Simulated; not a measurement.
Input and command of a calculation (plane waves; scalar-relativistic PAW potentials unless the input names others):

```yaml
crystal:
  lattice:
    - [0.0, 2.6199815798, 2.6199815798]
    - [2.6199815798, 0.0, 2.6199815798]
    - [2.6199815798, 2.6199815798, 0.0]
  atoms:
    - { symbol: Ti, position: [0.0, 0.0, 0.0] }
    - { symbol: W, position: [0.5, 0.5, 0.5] }
basis:
  ecutwfc: 420
kpoints:
  mp_grid: { grid: [18, 18, 18] }
hamiltonian:
  xc: pbe
scf:
  occupations: { method: methfessel_paxton, width: 0.005 }
  convergence: { dr2_threshold: 1.0e-06 }
output:
  forces: true
  eigenvalues: true
  stress: true
```

```bash
dft run input.yaml --threads 1 --pin off --max-ram 2560MiB --backend cpu --events-out ev --progress --plain --runs-dir out
```

Abridged log:
```
Warning: scf.convergence.dr2_threshold = 1e-6 eV is looser than this run's default, which is 1e-7 eV or tighter. The error in the forces grows as the threshold's square root, so leave the key out unless less accurate forces are enough
Warning: output.stress: scf.convergence.dr2_threshold = 1e-6 eV is looser than the 2e-10 eV advised for a printed stress (1e-10 eV for each atom of the cell: 2). ...
Pseudopotentials: kind: paw
Pseudopotential: Ti, paw, valence charge 12, recommended cutoff 420 eV (normal)
Pseudopotential: W, paw, valence charge 14, recommended cutoff 420 eV (normal)
Functional definition: PBE
Crystal: 2 atoms, lattice volume = 35.969 Å³
Basis set: ecut = 420 eV, 725 PW (Γ), exchange–correlation on 50×50×50 points (8 copies of the dense FFT grid, shifted against one another)
Bands: 17, of which v1, the nominal top of the filled ones, is band 13 counted from 1 (12 counted from 0)
Symmetry: 48 space group operations
Space group: Fm-3m (ITA 225), of the structure as read, at distance tolerance 3.3e-5 Å
k-points: 195 of 5832
Initial density: superposition of atomic densities (neutral atoms: chi_scale 0, normalization atom), corrected by the library's trained network
Initial wavefunctions: pseudopotential atomic-orbital guess
Functional: x = pbe(κ = 0.804, μ = 0.21951497), c = pbe(β = 0.06672455)
SCF iter   1: F=—  HF=-12882.249155 eV  |F-HF|=—  |Δ(HF+E_count)|=         —  Δρ=6.49e-3  dr2=1.76e-2  ethr=1.77e-3  ⟨swp⟩=5.3  Hψ=13806  notcnv=0
SCF iter   2: F=—  HF=-12882.248280 eV  |F-HF|=—  |Δ(HF+E_count)|=   8.75e-4  S|Δr|=    0.00e0  Δρ=3.65e-3  dr2=5.54e-3  ethr=6.79e-5  ⟨swp⟩=1.4  Hψ=4985  notcnv=0
SCF iter   3: F=—  HF=-12882.247554 eV  |F-HF|=—  |Δ(HF+E_count)|=   7.26e-4  S|Δr|=    0.00e0  Δρ=4.36e-4  dr2=7.65e-5  ethr=2.13e-5  ⟨swp⟩=2.0  Hψ=4821  notcnv=0  defer=46
SCF iter   4: F=—  HF=-12882.247544 eV  |F-HF|=—  |Δ(HF+E_count)|=   1.00e-5  S|Δr|=    0.00e0  Δρ=1.18e-4  dr2=3.80e-6  ethr=2.94e-7  ⟨swp⟩=2.0  Hψ=3945  notcnv=0  defer=46
SCF iter   5: F=-12882.247544 eV  HF=-12882.247544 eV  |F-HF|=2.51e-8  |Δ(HF+E_count)|=   2.33e-7  S|Δr|=    0.00e0  Δρ=2.18e-5  dr2=1.08e-7  ethr=3.85e-9  ⟨swp⟩=5.6  Hψ=13465  notcnv=0
SCF 1 converged in 5 iterations: F = -12882.247544 eV  dr2 = 1.08e-7
SCF converged after 5 iterations
Stability not checked: this state was not tested for a lower state beside it, because cold or Methfessel-Paxton smearing, or corrected tetrahedra, fill the levels in a way that the test cannot read (fill_not_monotonic; see scf.lower_state_search)
Free energy (F): -12882.247544 eV
Harris-Foulkes:  -12882.247544 eV  (|F-HF|=2.51e-8)
Internal energy: -12882.247541 eV  (E = F + TS)
E sigma→0 (E₀):  -12882.247543 eV
Entropy (-TS):   -0.000003 eV (-0.001 meV/atom)
Fermi energy:    15.640195 eV
--- Forces (eV/Å), atoms counted from 1 ---
  atom   1  Ti     0.00000000     0.00000000     0.00000000
  atom   2  W      0.00000000     0.00000000     0.00000000
--- Stress (GPa, compression-positive) ---
       -0.070986       0.000000       0.000000
        0.000000      -0.070986       0.000000
        0.000000       0.000000      -0.070986
  P = ⅓ Tr σ = -0.0710 GPa (-0.710 kbar)
```

Apart from outputs, empty bands and the relaxation, which only the reference makes, the input differs from a reference run on usual settings in scf.occupations.method: "gaussian" → "methfessel_paxton"; scf.occupations.width: 0.1 → 0.005; scf.convergence.dr2_threshold: not typed → 1e-06. The reference, at the same geometry, ended its own course with pressure -0.04 GPa, largest force 0.000 eV/Å, no gap on the mesh. This run converged in 5 SCF iterations with an energy at zero smearing 0.01 meV/atom above the reference's, pressure -0.07 GPa, largest force 0.000 eV/Å, no gap on the mesh. Its k mesh, for so narrow a smearing in a metal, is looser than usual, yet energy, pressure and forces hardly moved.

The run took 4.7 s on 1 thread of Arm Neoverse V2 (shared host), peak memory 0.39 GiB.